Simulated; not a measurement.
Theory: DFT PBE, scalar-relativistic, plane waves, PAW. Settings: cutoff 420 eV, Γ-centred meshes spaced at most about 0.3 Å⁻¹, and about 0.25 Å⁻¹ or finer for metals (2π included), Gaussian smearing. No spin polarisation.

Each guess is relaxed in cell and atoms at zero pressure, on a coarse mesh first where it starts far from rest and then on a converged one. The steps can't lower the symmetry of the start, but it can rise. Energies are static (0 K, no zero-point motion).

Two unrelaxed guesses for Hf₂ZrS₆:

A.

```
Zr Hf S
1.0
     0.00000    4.63317    4.63317
     4.63317    0.00000    4.63317
     4.63317    4.63317    0.00000
Zr Hf S
1 2 6
Cartesian
  0.0000 0.0000 0.0000
  6.9498 6.9498 6.9498
  2.3166 2.3166 2.3166
  7.0602 4.6332 4.6332
  4.6332 4.6332 2.2061
  4.6332 7.0602 4.6332
  4.6332 4.6332 7.0602
  2.2061 4.6332 4.6332
  4.6332 2.2061 4.6332
```

B.

```
Zr Hf S
1.0
     6.22981    0.00000    0.00000
    -3.11490    5.39517    0.00000
     0.00000    0.00000    5.88626
Zr Hf S
1 2 6
Direct
  0.00000 0.00000 0.00000
  0.33333 0.66667 0.00000
  0.66667 0.33333 0.00000
  0.66667 0.00000 0.76209
  0.33333 0.33333 0.76209
  0.00000 0.66667 0.76209
  0.33333 0.00000 0.23791
  0.00000 0.33333 0.23791
  0.66667 0.66667 0.23791
```

**Question.** Which guess leads to the lower structure, and by how much?

**Answer.** B ends lower, by 1.35 eV/atom. A: Fm-3m at 22.1 Å³/atom → Fm-3m at 19.6 Å³/atom; B: P-31m at 22.0 Å³/atom → P-31m at 26.4 Å³/atom. Counting S atoms around Hf and Zr (those within 1.25 times the shortest such distance or 1.15 times the sum of covalent radii, 1.27 where that leaves under three), the end of A has Hf 12, Zr 6 and the end of B has Hf 6, Zr 6. End of A. Conventional cell: a = 8.907 Å. Zr has 6 S at 2.43 Å; Hf is surrounded by 12 S at 3.16 Å; S is surrounded by 1 Zr at 2.43 Å, 4 S at 2.87 Å and 4 Hf at 3.16 Å. End of B. Conventional cell: a = 6.344 Å, c = 6.805 Å. Zr is surrounded by 6 S at 2.57 Å and 6 Hf at 3.66 Å; Hf is surrounded by 6 S at 2.56 Å, 3 Hf at 3.66 Å and 3 Zr at 3.66 Å; around S lie 2 Hf at 2.56 Å and 1 Zr at 2.57 Å.

Ends held by symmetry can be saddle points. Neither end is the lowest form computed: that has Zr and Hf ordered on cadmium iodide sites, space group R-3 (No. 148) and lies 0 meV/atom below the better end. Weakly bound directions are ill-defined at this level, which has no dispersion term (P-31m), and this can change margins and order among such cells. Spin–orbit coupling, which can matter for Hf, is left out. Some structure types and database cells were kept out of the candidates from the start, so a known form may be missing.
